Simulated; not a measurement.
# Zn4Cd4Te4Se4 interface cell: levels of theory

The task, for Zn4Cd4Te4Se4 interface cell: compare levels of theory; the runs are relaxing cell and atoms and single point.

Program: an electronic-structure code. Level of theory: DFT PBEsol, scalar-relativistic, plane waves, PAW, and further levels as typed in the inputs. These are calculated values, not measurements.

### 1 The system as given

The structure is orthorhombic, space group Pmn2_1 (No. 31). Conventional cell: a = 4.306 Å, b = 17.222 Å, c = 6.089 Å, α = 90.00°, β = 90.00°, γ = 90.00°. Cd (site symmetry m) has 3 Se at 2.64 Å and 1 Te at 2.64 Å as nearest neighbours. Around Se (site symmetry m) lie 3 Cd at 2.64 Å and 1 Zn at 2.64 Å. Around Cd (site symmetry m) lie 4 Se at 2.64 Å. Around Se (site symmetry m) lie 4 Cd at 2.64 Å. Zn (site symmetry m) has 3 Te at 2.64 Å and 1 Se at 2.64 Å as nearest neighbours. Around Te (site symmetry m) lie 3 Zn at 2.64 Å and 1 Cd at 2.64 Å. Around Zn (site symmetry m) lie 4 Te at 2.64 Å. Te (site symmetry m) is surrounded by 4 Zn at 2.64 Å.

Structure file:

```cif
data_structure
_symmetry_space_group_name_H-M 'P 1'
_symmetry_Int_Tables_number 1
_cell_length_a 4.3056
_cell_length_b 6.0890
_cell_length_c 17.2223
_cell_angle_alpha 90.000
_cell_angle_beta 90.000
_cell_angle_gamma 90.000
_cell_volume 451.51
loop_
_atom_site_label
_atom_site_type_symbol
_atom_site_fract_x
_atom_site_fract_y
_atom_site_fract_z
_atom_site_occupancy
Cd1 Cd 0.00000 0.00000 0.00000 1
Se1 Se 0.50000 0.25000 0.00000 1
Cd2 Cd 0.50000 0.50000 0.12500 1
Se2 Se 0.00000 0.75000 0.12500 1
Cd3 Cd 0.00000 0.00000 0.25000 1
Se3 Se 0.50000 0.25000 0.25000 1
Cd4 Cd 0.50000 0.50000 0.37500 1
Se4 Se 0.00000 0.75000 0.37500 1
Zn1 Zn 0.00000 0.00000 0.50000 1
Te1 Te 0.50000 0.25000 0.50000 1
Zn2 Zn 0.50000 0.50000 0.62500 1
Te2 Te 0.00000 0.75000 0.62500 1
Zn3 Zn 0.00000 0.00000 0.75000 1
Te3 Te 0.50000 0.25000 0.75000 1
Zn4 Zn 0.50000 0.50000 0.87500 1
Te4 Te 0.00000 0.75000 0.87500 1
```

### 2 Relaxing cell and atoms: Zn4Cd4Te4Se4 interface cell, no spin

The input, input.yaml:

```yaml
crystal:
  lattice:
    - [4.3055731906, 0.0, 0.0]
    - [0.0, 6.089, 0.0]
    - [0.0, 0.0, 17.2222927626]
  atoms:
    - { symbol: Cd, position: [0.0, 0.0, 0.0] }
    - { symbol: Se, position: [0.5, 0.25, 0.0] }
    - { symbol: Cd, position: [0.5, 0.5, 0.125] }
    - { symbol: Se, position: [0.0, 0.75, 0.125] }
    - { symbol: Cd, position: [0.0, 0.0, 0.25] }
    - { symbol: Se, position: [0.5, 0.25, 0.25] }
    - { symbol: Cd, position: [0.5, 0.5, 0.375] }
    - { symbol: Se, position: [0.0, 0.75, 0.375] }
    - { symbol: Zn, position: [0.0, 0.0, 0.5] }
    - { symbol: Te, position: [0.5, 0.25, 0.5] }
    - { symbol: Zn, position: [0.5, 0.5, 0.625] }
    - { symbol: Te, position: [0.0, 0.75, 0.625] }
    - { symbol: Zn, position: [0.0, 0.0, 0.75] }
    - { symbol: Te, position: [0.5, 0.25, 0.75] }
    - { symbol: Zn, position: [0.5, 0.5, 0.875] }
    - { symbol: Te, position: [0.0, 0.75, 0.875] }
scf:
  occupations: { method: gaussian, width: 0.02 }
output:
  forces: true
  stress: true
  write_density: true
  write_potential: true
  elf: true
  volumetric_format: npy
kpoints:
  mp_grid: { grid: [6, 4, 2] }
hamiltonian:
  xc: pbesol
relax:
  f_tol: 0.015
  max_steps: 120
  cell: { fix: [a, b, angles] }
```

The run is started by

```sh
dft run input.yaml --threads 8 --pin off --max-ram 23552MiB --backend cpu --events-out ev --progress --plain --runs-dir out
```

Log:

```text
Warning: RAYON_NUM_THREADS=8 ignored (pool sized by the plan → 8); use --threads N
Engine: dft, x86_64-unknown-linux-gnu
Pseudopotentials: kind: paw
Pseudopotential: Cd, paw, valence charge 20, recommended cutoff 420 eV (normal), Cd.paw
Pseudopotential: Se, paw, valence charge 16, recommended cutoff 420 eV (normal), Se.paw
Pseudopotential: Zn, paw, valence charge 12, recommended cutoff 420 eV (normal), Zn.paw
Pseudopotential: Te, paw, valence charge 16, recommended cutoff 420 eV (normal), Te.paw
Functional definition: PBEsol
  exchange = pbesol_x
  correlation = pbesol_c
Crystal: 16 atoms, lattice volume = 451.511 Å³
Basis set: ecut = 420 eV, 8863 PW (Γ), exchange–correlation on 60×90×240 points (8 copies of the dense FFT grid, shifted against one another)
Bands: 154, of which v1, the nominal top of the filled ones, is band 128 counted from 1 (127 counted from 0)
Symmetry: 4 space group operations
Space group: Pmn21 (ITA 31), of the structure as read, at distance tolerance 7.7e-5 Å
k-points: 24 of 48 (time reversal used)
Non-local potential: Cd, projectors of the file, l = 0: 3, l = 1: 2, l = 2: 2, l = 3: 1
Non-local potential: Se, projectors of the file, l = 0: 2, l = 1: 2, l = 2: 3, l = 3: 1
Non-local potential: Zn, projectors of the file, l = 0: 2, l = 1: 2, l = 2: 3, l = 3: 1
Non-local potential: Te, projectors of the file, l = 0: 2, l = 1: 2, l = 2: 2, l = 3: 2
PAW form: soft (Blöchl's): semilocal exchange-correlation on the pseudo side does not see the compensation charge
PAW frozen core: Cd, regenerated for the run's functional, and the local potential with it (the file was generated under x = pbe(κ = 0.804, μ = 0.2195149727645171), c = pbe(β = 0.06672455060314922))
PAW frozen core: Se, regenerated for the run's functional, and the local potential with it (the file was generated under x = pbe(κ = 0.804, μ = 0.2195149727645171), c = pbe(β = 0.06672455060314922))
PAW frozen core: Zn, regenerated for the run's functional, and the local potential with it (the file was generated under x = pbe(κ = 0.804, μ = 0.2195149727645171), c = pbe(β = 0.06672455060314922))
PAW frozen core: Te, regenerated for the run's functional, and the local potential with it (the file was generated under x = pbe(κ = 0.804, μ = 0.2195149727645171), c = pbe(β = 0.06672455060314922))
PAW one-centre angular grid: Cd, 590 points (default); XC on 64 Gauss nodes
PAW one-centre angular grid: Se, 590 points (default); XC on 64 Gauss nodes
PAW one-centre angular grid: Zn, 590 points (default); XC on 64 Gauss nodes
PAW one-centre angular grid: Te, 590 points (default); XC on 64 Gauss nodes
Initial density: superposition of atomic densities (neutral atoms: chi_scale 0, normalization atom), corrected by the library's trained network
Initial wavefunctions: pseudopotential atomic-orbital guess
Functional: x = pbesol(κ = 0.804, μ = 0.12345679012345678), c = pbesol(β = 0.046)
SCF iter   1: F=—  HF=-95170.279904 eV  |F-HF|=—  |Δ(HF+E_count)|=         —  Δρ=3.87e-3  dr2=8.65e-2  ethr=1.77e-3  ⟨swp⟩=6.3  Hψ=14232  notcnv=0  defer=102
preconditioner: auto → Resta (q_TF=auto, 2.482 Å⁻¹)  ε∞=4.7  [insulator: Δε(μ)=0.754 eV  Ē_g=10.898 eV  σ=0.020 eV  W_gap=1.00  n_scr=110 (ndim 8)  ℏωp=21.0 eV  f_vac=0.156  D(μ)=0.00/eV (n_scr^D=0)  ε∞_Penn≈4.7]
SCF iter   2: F=—  HF=-95170.257559 eV  |F-HF|=—  |Δ(HF+E_count)|=   2.23e-2  Δρ=1.41e-3  dr2=1.51e-2  ethr=3.38e-5  ⟨swp⟩=2.1  Hψ=6117  notcnv=0  defer=461
SCF iter   3: F=—  HF=-95170.255851 eV  |F-HF|=—  |Δ(HF+E_count)|=   1.71e-3  Δρ=8.44e-4  dr2=3.67e-3  ethr=5.89e-6  ⟨swp⟩=2.0  Hψ=5065  notcnv=0  defer=461
SCF iter   4: F=—  HF=-95170.255686 eV  |F-HF|=—  |Δ(HF+E_count)|=   1.65e-4  Δρ=3.87e-4  dr2=7.96e-4  ethr=1.43e-6  ⟨swp⟩=2.0  Hψ=4362  notcnv=0  defer=461
SCF iter   5: F=—  HF=-95170.255943 eV  |F-HF|=—  |Δ(HF+E_count)|=   2.57e-4  Δρ=1.33e-4  dr2=1.27e-4  ethr=3.11e-7  ⟨swp⟩=2.0  Hψ=4935  notcnv=0  defer=461
SCF iter   6: F=—  HF=-95170.256073 eV  |F-HF|=—  |Δ(HF+E_count)|=   1.30e-4  Δρ=5.42e-5  dr2=1.40e-5  ethr=4.97e-8  ⟨swp⟩=2.0  Hψ=4899  notcnv=0  defer=461
SCF iter   7: F=—  HF=-95170.256025 eV  |F-HF|=—  |Δ(HF+E_count)|=   4.75e-5  Δρ=2.35e-5  dr2=1.90e-6  ethr=5.47e-9  ⟨swp⟩=2.0  Hψ=5923  notcnv=0  defer=461
SCF iter   8: F=—  HF=-95170.256026 eV  |F-HF|=—  |Δ(HF+E_count)|=   1.14e-6  Δρ=1.26e-5  dr2=4.66e-7  ethr=7.41e-10  ⟨swp⟩=2.0  Hψ=5923  notcnv=0  defer=461
SCF iter   9: F=-95170.256027 eV  HF=-95170.256027 eV  |F-HF|=9.80e-8  |Δ(HF+E_count)|=   3.02e-7  Δρ=4.53e-6  dr2=7.34e-8  ethr=3.91e-11  ⟨swp⟩=6.8  Hψ=23470  notcnv=0
SCF 1 converged in 9 iterations: F = -95170.256027 eV  dr2 = 7.34e-8
relax step   1: F+E_penalty+E_count = -95170.25602676 eV  Δ(F+E_penalty+E_count) = +0.000e0 eV  max|allowed force component| = 8.194e-1 eV/Å  Δτ_max = 0.0000 Å  P = -0.143 GPa  Ω = 451.511 Å³  fix = [a, b, alpha, beta, gamma]  reactions: a -0.339, b -0.164 GPa  (9 SCF iters, dr2 threshold 1.00e-7 eV, accepted)
[... from here on, the SCF cycles and remarks between the steps are left out ...]
relax step   2: F+E_penalty+E_count = -95170.51057121 eV  Δ(F+E_penalty+E_count) = -2.545e-1 eV  max|allowed force component| = 4.175e-1 eV/Å  Δτ_max = 0.1907 Å  P = -0.299 GPa  Ω = 450.837 Å³  energy of the carried Pulay correction = +1.515e-4 eV  fix = [a, b, alpha, beta, gamma]  reactions: a -0.132, b -0.326 GPa  (8 SCF iters, dr2 threshold 1.60e-6 eV, accepted)
relax step   3: F+E_penalty+E_count = -95170.57928854 eV  Δ(F+E_penalty+E_count) = -6.872e-2 eV  max|allowed force component| = 1.401e-1 eV/Å  Δτ_max = 0.0614 Å  P = -0.197 GPa  Ω = 449.385 Å³  energy of the carried Pulay correction = +4.789e-4 eV  fix = [a, b, alpha, beta, gamma]  reactions: a -0.128, b -0.218 GPa  (6 SCF iters, dr2 threshold 1.60e-6 eV, accepted)
relax step   4: F+E_penalty+E_count = -95170.58794893 eV  Δ(F+E_penalty+E_count) = -8.660e-3 eV  max|allowed force component| = 7.228e-2 eV/Å  Δτ_max = 0.0305 Å  P = -0.182 GPa  Ω = 449.154 Å³  energy of the carried Pulay correction = +5.311e-4 eV  fix = [a, b, alpha, beta, gamma]  reactions: a -0.276, b -0.202 GPa  (6 SCF iters, dr2 threshold 1.23e-6 eV, accepted)
relax step   5: F+E_penalty+E_count = -95170.58978838 eV  Δ(F+E_penalty+E_count) = -1.839e-3 eV  max|allowed force component| = 1.775e-2 eV/Å  Δτ_max = 0.0222 Å  P = -0.041 GPa  Ω = 447.920 Å³  energy of the carried Pulay correction = +8.102e-4 eV  fix = [a, b, alpha, beta, gamma]  reactions: a -0.140, b -0.083 GPa  (6 SCF iters, dr2 threshold 3.27e-7 eV, accepted)
relax step   6: F+E_penalty+E_count = -95170.59011566 eV  Δ(F+E_penalty+E_count) = -3.273e-4 eV  max|allowed force component| = 2.526e-3 eV/Å  Δτ_max = 0.0069 Å  P = -0.115 GPa  Ω = 448.560 Å³  energy of the carried Pulay correction = +6.653e-4 eV  fix = [a, b, alpha, beta, gamma]  reactions: a -0.201, b -0.144 GPa  (6 SCF iters, dr2 threshold 2.43e-8 eV, accepted)
relax step   7: F+E_penalty+E_count = -95170.58946603 eV  Δ(F+E_penalty+E_count) = +6.496e-4 eV  max|allowed force component| = 2.510e-3 eV/Å  Δτ_max = 0.0000 Å  P = -0.115 GPa  Ω = 448.560 Å³  fix = [a, b, alpha, beta, gamma]  reactions: a -0.201, b -0.143 GPa  stress off target by 2.51e-5 GPa on what of the cell is left free  SCF on the basis re-selected at this cell (its energy is not comparable with the rows above)  (7 SCF iters)
basis re-selected at this cell: Δ(F+E_penalty+E_count) = +6.496e-4 eV, ΔP = +0.001 GPa vs the last step (what re-selecting the basis moved, of the pressure what is left beyond the Pulay correction that the steps carried, after the strain that the cell walked since its last selection, with what the two solves' SCF thresholds leave and, on support functions, any second-order correction that the steps lacked; it is no measure of the basis error at this ecutwfc). This SCF's stress stands 2.51e-5 GPa from its target on what of the cell is left free (relax.cell.stress_tol is 5.00e-2 GPa) and its largest allowed force component is 2.51e-3 eV/Å (relax.f_tol is 1.50e-2 eV/Å): within both
SCF converged after 7 iterations
Free energy (F): -95170.589466 eV
Harris-Foulkes:  -95170.589466 eV  (|F-HF|=1.46e-11)
Internal energy: -95170.589466 eV  (E = F + TS)
E sigma→0 (E₀):  -95170.589466 eV
Fermi energy:    7.655568 eV
--- Per-component energies (eV) ---
  E_band       = -4670.101559
  E_kinetic    = 3743.518970
  E_local      = -41217.033335  (includes V_loc(G=0)·N_el)
  E_nonlocal   = -995.453927
  E_hartree    = 20047.442970
  E_xc         = -2150.268818
  E_vxc        = -1901.941181  (∫ρ·V_xc dr)
  E_paw        = -49030.132825  (= ΣΔE_a)
  E_vpaw       = -4394.073835  (= ΣTr[D̂ρ^β])
  E_aug_tail   = -0.004576  (compensation charges beyond the density's cutoff)
  E_ewald      = -25578.748246
  E_core_change = 10.090321  (= ΣΔE_core)
  E_smearing   = -0.000000  (= −TS)
  E_closure    = 0.000000  (closes the sum)
  Σ components = -95170.589466   (vs F -95170.589466, Δ=0.00e0)
--- Forces (eV/Å), atoms counted from 1 ---
  atom   1  Cd    -0.00000000    -0.00251025     0.00062474
  atom   2  Se     0.00000000    -0.00026908    -0.00063987
  atom   3  Cd     0.00000000     0.00069583     0.00113615
  atom   4  Se    -0.00000000     0.00187509    -0.00141698
  atom   5  Cd     0.00000000     0.00069583    -0.00113615
  atom   6  Se    -0.00000000     0.00187509     0.00141698
  atom   7  Cd    -0.00000000    -0.00251025    -0.00062474
  atom   8  Se     0.00000000    -0.00026908     0.00063987
  atom   9  Zn     0.00000000    -0.00110140     0.00117583
  atom  10  Te     0.00000000     0.00026948    -0.00029473
  atom  11  Zn    -0.00000000     0.00026297     0.00205359
  atom  12  Te     0.00000000     0.00077773     0.00084477
  atom  13  Zn    -0.00000000     0.00026297    -0.00205359
  atom  14  Te     0.00000000     0.00077773    -0.00084477
  atom  15  Zn     0.00000000    -0.00110140    -0.00117583
  atom  16  Te     0.00000000     0.00026948     0.00029473
  max |Σ_I F_I| component: 7.51e-7 eV/Å
--- Stress (GPa, compression-positive) ---
       -0.200945       0.000000       0.000000
        0.000000      -0.143069       0.000000
        0.000000       0.000000      -0.000025
  P = ⅓ Tr σ = -0.1147 GPa (-1.147 kbar)
--- Band table (eV; the first three rows and the last of 24) ---
  k-point 0: bands = ["-94.5991", "-94.5991", "-94.5613", "-94.5613", "-55.7053", "-55.7053", "-55.6930", "-55.6930", "-55.6913", "-55.6913", "-55.6619", "-55.6619", "-55.6608", "-55.6607", "-55.6594", "-55.6593", "-39.8255", "-39.8255", "-39.8241", "-39.8241", "-39.8218", "-39.8218", "-39.8205", "-39.8205", "-39.8178", "-39.8178", "-39.7639", "-39.7639", "-39.7639", "-39.7638", "-39.7610", "-39.7610", "-39.7589", "-39.7589", "-39.7587", "-39.7587", "-28.7311", "-28.7305", "-28.7304", "-28.7302", "-28.7299", "-28.7296", "-28.7211", "-28.7208", "-28.7196", "-28.7192", "-28.7039", "-28.7039", "-28.7017", "-28.7017", "-28.6978", "-28.6977", "-28.6936", "-28.6936", "-28.6879", "-28.6879", "-5.6172", "-5.4783", "-5.3053", "-5.1859", "-4.2380", "-3.8141", "-3.4064", "-3.2474", "-0.9459", "-0.9244", "-0.9090", "-0.8952", "-0.8557", "-0.8114", "-0.8030", "-0.7549", "-0.7379", "-0.7363", "-0.6553", "-0.6168", "-0.6149", "-0.6066", "-0.5895", "-0.5861", "-0.5699", "-0.5509", "-0.4074", "-0.2381", "0.5456", "0.5535", "0.5537", "0.5939", "0.6007", "0.6224", "0.6418", "0.6450", "0.6711", "0.6754", "0.7408", "0.7454", "0.7621", "0.7683", "0.7726", "0.7867", "0.7878", "0.7942", "0.9163", "0.9911", "2.4150", "2.6362", "2.8754", "3.2195", "3.2692", "4.3461", "4.3583", "4.7954", "4.8169", "4.9199", "5.0161", "5.1094", "5.2917", "5.4487", "5.5242", "6.2567", "6.3131", "6.3417", "6.3511", "6.8496", "7.0837", "7.1947", "7.2641", "7.3730", "7.9379", "9.6717", "9.7912", "9.8100", "9.9915", "10.2119", "10.4752", "10.6703", "10.7102", "11.9482", "11.9906", "11.9973", "12.1100", "12.1459", "12.2530", "12.4897", "12.5529", "12.8615", "12.9478", "12.9586", "13.0462", "13.1676", "13.3638", "13.4692", "13.6604", "13.7563"]
[... 3 lines left out ...]
--- Relaxed structure (6 steps of the walk, 6 accepted, 1 SCFs on fresh bases) ---
  F+E_penalty+E_count = -95170.58946603 eV   max|allowed force component| = 2.510e-3 eV/Å   (the final SCF, on the basis selected at the relaxed cell)
  cell:  # Å, volume = 448.5603 Å³
    - [4.3055731906, 0.0, 0.0]
    - [0.0, 6.089, 0.0]
    - [0.0, 0.0, 17.109758619457736]
  atoms:
    - { symbol: Cd, position: [-5.591386614307123e-36, 0.016606558091798642, 0.0001027713293356211] }
    - { symbol: Se, position: [0.5, 0.2679266196050534, -0.0025534183742869443] }
    - { symbol: Cd, position: [0.5, 0.5218152342258666, 0.12250755512655896] }
    - { symbol: Se, position: [-5.591386614307123e-36, 0.7705791262389062, 0.12677024494526368] }
    - { symbol: Cd, position: [3.913970630014986e-35, 0.021815234225866575, 0.2524924448734411] }
    - { symbol: Se, position: [0.5, 0.27057912623890623, 0.24822975505473646] }
    - { symbol: Cd, position: [0.5, 0.5166065580917986, 0.37489722867066444] }
    - { symbol: Se, position: [-5.591386614307123e-36, 0.7679266196050534, 0.3775534183742869] }
    - { symbol: Zn, position: [-5.591386614307123e-36, -0.017595846604449742, 0.4979889883624073] }
    - { symbol: Te, position: [0.5, 0.22975398205127368, 0.502585129142399] }
    - { symbol: Zn, position: [0.5, 0.48113045458655695, 0.6272750052371393] }
    - { symbol: Te, position: [-5.591386614307123e-36, 0.7297838718049944, 0.6230710982347494] }
    - { symbol: Zn, position: [-5.032247952876411e-35, -0.018869545413443045, 0.7477249947628607] }
    - { symbol: Te, position: [0.5, 0.22978387180499432, 0.7519289017652507] }
    - { symbol: Zn, position: [0.5, 0.4824041533955502, 0.8770110116375927] }
    - { symbol: Te, position: [-5.591386614307123e-36, 0.7297539820512736, 0.8724148708576009] }
```

Run time: 2.2 min. Hardware: 8 threads of AMD EPYC 7R13 (Zen 3), shared host; peak memory 3.6 GiB.

The steps of the relaxation:

| step | E - E(step 1) (eV/cell) | largest force component (eV/Å) | pressure (GPa) | volume (Å³) |
| --- | --- | --- | --- | --- |
| 1 | 0.0000 | 0.8194 | -0.14 | 451.51 |
| 2 | -0.2545 | 0.4175 | -0.30 | 450.84 |
| 3 | -0.3233 | 0.1401 | -0.20 | 449.38 |
| 4 | -0.3319 | 0.0723 | -0.18 | 449.15 |
| 5 | -0.3338 | 0.0178 | -0.04 | 447.92 |
| 6 | -0.3341 | 0.0025 | -0.12 | 448.56 |
| 7 | -0.3334 | 0.0025 | -0.11 | 448.56 |

Step 1 is the start. Step 7 repeats the geometry before it on a plane-wave basis chosen anew for that cell, so its energy need not be comparable with the rows above.

|  | before | after | change |
| --- | --- | --- | --- |
| a (Å) | 4.306 | 4.306 | 0.0 % |
| b (Å) | 6.089 | 6.089 | 0.0 % |
| c (Å) | 17.222 | 17.110 | -0.7 % |
| volume (Å³/atom) | 28.22 | 28.04 | -0.7 % |
| shortest distance (Å) | 2.637 | 2.440 | -7.5 % |
| space group (0.01 Å) | Pmn2_1 | Pmn2_1 | same |

The run keeps the 4 symmetry operations of the start, so it could not have lowered the symmetry.

Density in a lattice plane of the grid's cell (edges 6.09 and 17.11 Å, at 0.000 of the third edge), which holds Cd and Se and Zn and Te.

Values in e/Å³, 12 rows by 6 columns:
```
 0.17  0.04  0.02  0.11  1.05  0.70
 0.13  0.03  0.02  0.13  1.62  0.86
35.11  0.18  0.04  0.02  0.04  0.48
 0.14  0.03  0.02  0.12  1.11  0.73
 0.13  0.03  0.02  0.12  1.48  0.83
39.84  0.19  0.04  0.01  0.04  0.47
 0.19  0.03  0.02  0.06  0.68  1.30
 0.20  0.05  0.02  0.05  0.55  0.94
23.49  1.15  0.04  0.01  0.03  0.29
 0.19  0.04  0.01  0.05  0.64  1.27
 0.19  0.04  0.01  0.05  0.55  1.01
25.44  0.99  0.04  0.01  0.03  0.35
```
Columns run along the first of these edges and rows up along the second, over one cell in 6 and 12 even steps from the bottom left corner. Atoms in the plane (fractional): Cd at (0.02, 0.00), Se at (0.77, 0.13), Cd at (0.02, 0.25), Se at (0.77, 0.38), Zn at (0.98, 0.50), Te at (0.73, 0.62), Zn at (0.98, 0.75), Te at (0.73, 0.87).

ELF in the same plane.

Ten even steps from ' ' (0.00) to '@' (0.91):
```
--::..  ..**##::
==      **==..**
==      **==  ++
::..    ..**##--
  ::..      ::..
..::    ..++##--
==      **==..**
==      **==  ++
::..    ..**##--
  ::..      ....
....      ==##--
++      --%%==%%
==      --%%**%%
--::..    --**::
@@++..      ..--
--::..    ==##--
++      --%%++%%
++      --%%++%%
--::..    --**::
@@++..      ..--
```
Columns run along the first of these edges and rows up along the second, over one cell in 8 and 20 even steps from the bottom left corner. Atoms in the plane (fractional): Cd at (0.02, 0.00), Se at (0.77, 0.13), Cd at (0.02, 0.25), Se at (0.77, 0.38), Zn at (0.98, 0.50), Te at (0.73, 0.62), Zn at (0.98, 0.75), Te at (0.73, 0.87).

Both are smooth fields of the valence electrons: close to the nuclei they are not physical.

Maxima of ELF outside the ion cores: 0.82 in the shell around Se, 0.8 Å from Se; 0.70 on the Te–Zn line, 1.2 Å from Te; 0.70 beside Te, off the lines to its neighbours, 1.3 Å from Te.

(Part 1 of 2 ends here.)
